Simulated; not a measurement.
**What a trial cell of NaZr2 relaxes into**

Theory: DFT PBE, scalar-relativistic, plane waves, PAW. Cutoff 420 eV, Γ-centred k mesh, Gaussian smearing, no spin polarisation in the final step.

NaZr2 was placed on the sites of a reported Hg2Rh cell (P4/mmm, No. 123), with Na in place of Rh, Zr in place of Hg, at a guessed volume.

```
Na Zr
1.0
     4.29733    0.00000    0.00000
     0.00000    4.29733    0.00000
     0.00000    0.00000    2.83089
Na Zr
1 2
Direct
  0.00000 0.00000 0.00000
  0.00000 0.50000 0.50000
  0.50000 0.00000 0.50000
```

Steps on the 4×4×6 mesh (3 atoms). 8 of 8 steps are shown, and the free energy counts from the last. Trial steps that were taken back and renewals of the plane-wave basis can be among the rows.

| step | ΔF (meV/atom) | V (Å³/atom) | P (GPa) |
| --- | --- | --- | --- |
| 1 | 831.8 | 17.43 | 40.25 |
| 2 | 376.8 | 19.77 | 22.66 |
| 3 | 105.1 | 22.58 | 9.56 |
| 4 | 14.7 | 25.23 | 1.93 |
| 5 | 9.0 | 26.25 | -0.19 |
| 6 | 0.5 | 26.25 | 0.39 |
| 7 | 0.0 | 26.46 | 0.10 |
| 8 | 0.0 | 26.46 | 0.10 |

Steps on the 10×10×14 mesh (3 atoms). 5 of 6 steps are shown, and the free energy counts from the last.

```tsv
step	ΔF (meV/atom)	V (Å³/atom)	P (GPa)
1	5.1	26.46	-0.15
2	2.8	26.38	0.09
3	0.8	26.63	0.20
4	0.1	26.70	-0.13
6	0.0	26.63	0.01
```

A final relaxation ran on a 10×10×14 mesh. The relaxed crystal, P4/mmm (No. 123):

Space group P4/mmm (No. 123). a = 5.129 Å, b = 5.129 Å, c = 3.036 Å, α = 90.00°, β = 90.00°, γ = 90.00°
| atom | site | symmetry | x | y | z |
| --- | --- | --- | --- | --- | --- |
| Na | 1a | 4/mmm | 0.0000 | 0.0000 | 0.0000 |
| Zr | 2e | mmm. | 0.0000 | 0.5000 | 0.5000 |

```yaml
Volume_per_atom: 26.63 Å³
Density: 4.27 g/cm³
Energy_over_the_elements: 1.32 eV/atom
Gap_on_the_10×10×14_mesh: 0 eV (a metal)
```

Formation energies are uncorrected and refer to the elements' standard structures at the same level.

The final run used a 10×10×14 mesh on its 3-atom cell and 0.10 eV smearing. The k mesh leaves about 4 meV/atom of noise in metals.

A structure relaxed within its symmetry needn't be a true minimum.

Cost: 3 runs of about 0.88 core-minutes in all, on Intel Xeon 6975P-C (Granite Rapids) (shared hosts).